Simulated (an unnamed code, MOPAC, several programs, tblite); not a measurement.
Energy against volume for GePb3S4 as one 8-atom ordering (Pm-3m) on the rocksalt lattice, at fixed shape and fractional coordinates, computed by several methods (PBE and r2SCAN, where shown, with plane waves in the unnamed code); the cell shown is that of r2SCAN. Space group Pm-3m (No. 221), cubic; conventional cell a = 5.867 Å, 25.24 Å³ an atom. Around Ge lie 6 S at 2.93 Å; around S lie 6 Pb at 2.93 Å; around Pb lie 6 S at 2.93 Å; around S lie 2 Ge at 2.93 Å and 4 Pb at 2.93 Å. Note: simulated data, non-magnetic, for a generated structure that need not be the stable one. Energies count from each curve's lowest point; fits are third-order Birch-Murnaghan.

```yaml
crystal:
  lattice:
    - [5.86675, 0.00000, 0.00000]
    - [0.00000, 5.86675, 0.00000]
    - [0.00000, 0.00000, 5.86675]
  atoms:
    - { symbol: Ge, position: [0.00000, 0.00000, 0.00000] }
    - { symbol: S, position: [0.50000, 0.50000, 0.50000] }
    - { symbol: Pb, position: [0.50000, 0.50000, 0.00000] }
    - { symbol: S, position: [0.00000, 0.00000, 0.50000] }
    - { symbol: Pb, position: [0.50000, 0.00000, 0.50000] }
    - { symbol: S, position: [0.00000, 0.50000, 0.00000] }
    - { symbol: Pb, position: [0.00000, 0.50000, 0.50000] }
    - { symbol: S, position: [0.50000, 0.00000, 0.00000] }
```

**Question.** GFN2-xTB (tblite), on the shape of the cell shown, as a cluster of 64 atoms at the zone centre, gives
```csv
V (Å³/atom),E (meV/atom)
22.212,21.42
23.726,0.00
25.241,15.04
26.755,54.54
28.270,107.78
```
What equilibrium volume and bulk modulus follow?

**Answer.** V₀ = 23.74 Å³ an atom and B₀ = 60 GPa.

PM7 (MOPAC), on the shape of the cell shown, as a cluster of 64 atoms at the zone centre:
```
V (Å³/atom)  E (meV/atom)
     22.212        238.14
     23.726        102.68
     25.241         28.30
     26.755          0.00
     28.270         24.94
```
The points scatter about a smooth fit, so no fit is quoted.

**Question.** PBE, on the shape of its own relaxed cell, gives
```
V (Å³/atom)  E (meV/atom)
     24.128         16.09
     24.898          3.83
     25.668          0.00
     26.438          3.61
     27.208         13.86
```
What equilibrium volume and bulk modulus follow?

**Answer.** V₀ = 25.66 Å³ an atom and B₀ = 52 GPa.

**Question.** r2SCAN, on the shape of its own relaxed cell, gives

| V (Å³/atom) | E (meV/atom) |
| --- | --- |
| 23.726 | 17.43 |
| 24.484 | 4.21 |
| 25.241 | 0.00 |
| 25.998 | 4.03 |
| 26.755 | 15.23 |

What equilibrium volume and bulk modulus follow?

**Answer.** V₀ = 25.24 Å³ an atom and B₀ = 57 GPa.

light PBE (260 eV, its own mesh), on the shape of the cell shown:
```tsv
V (Å³/atom)	E (meV/atom)
23.222	84.74
24.231	45.66
25.241	15.42
26.250	10.46
27.260	0.00
28.270	32.82
```
The points scatter about a smooth fit, as a low cutoff and a light mesh can make them, so no fit is quoted.

Wall-clock times, where recorded: PBE single point in the unnamed code (11 runs, 8 atoms), 0.87 to 3.5 s each on 2 threads; r2SCAN single point in the unnamed code (5 runs, 8 atoms), 7.7 to 8.2 s each on 2 threads. They ran on Arm Neoverse V1. The hosts were shared, and the unnamed code was a development build.
